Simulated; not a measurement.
The calculation used DFT PBE, scalar-relativistic, plane waves, PAW. Several structures of Nb₂Si₂O were relaxed, and the powder pattern of one of them was computed from 10° to 70° in 2θ (λ = 1.5406 Å; lines under 1 % are left out).

Cu Kα1 powder pattern (kinematic, no thermal factors).
2θ (°) (relative intensity): 26.27 (11), 27.89 (100), 33.67 (23), 38.68 (25), 39.86 (18), 40.99 (31), 43.21 (69), 47.37 (50), 54.07 (5), 54.98 (2), 55.86 (26), 56.76 (4), 62.75 (4), 63.57 (20), 66.83 (5), 68.45 (9), 69.25 (2)

Question: Which structure gives it?
A.

```
Nb Si O
1.0
     3.22683   -1.64779    0.00000
     3.22683    1.64779    0.00000
    -0.21084    0.00000    6.74519
Nb Si O
2 2 1
Direct
  0.68162 0.68162 0.84357
  0.31838 0.31838 0.15643
  0.65375 0.65375 0.41439
  0.34625 0.34625 0.58561
  0.00000 0.00000 0.00000
```

B.

```
Nb Si O
1.0
     3.05574   -3.15949    0.00000
     3.05574    3.15949    0.00000
     0.00000    0.00000    3.64832
Nb Si O
2 2 1
Direct
  0.00000 0.50000 0.00000
  0.50000 0.00000 0.00000
  0.00000 0.00000 0.50000
  0.50000 0.50000 0.50000
  0.50000 0.50000 0.00000
```

C.

```
Nb Si O
1.0
    -1.64453    1.64453    6.77871
     1.64453   -1.64453    6.77871
     1.64453    1.64453   -6.77871
Nb Si O
2 2 1
Direct
  0.39795 0.39795 0.00000
  0.60205 0.60205 0.00000
  0.75000 0.25000 0.50000
  0.25000 0.75000 0.50000
  0.00000 0.00000 0.00000
```

Answer: C. Its strongest line, at 2θ = 27.89°, has d = λ/(2 sin θ) = 3.196 Å and is the (1 0 1) reflection of the conventional I4/mmm cell with a = 3.289 Å, c = 13.557 Å. The others have their strongest lines at 40.4° (A); 41.1° (B).

The cells needn't be stable.
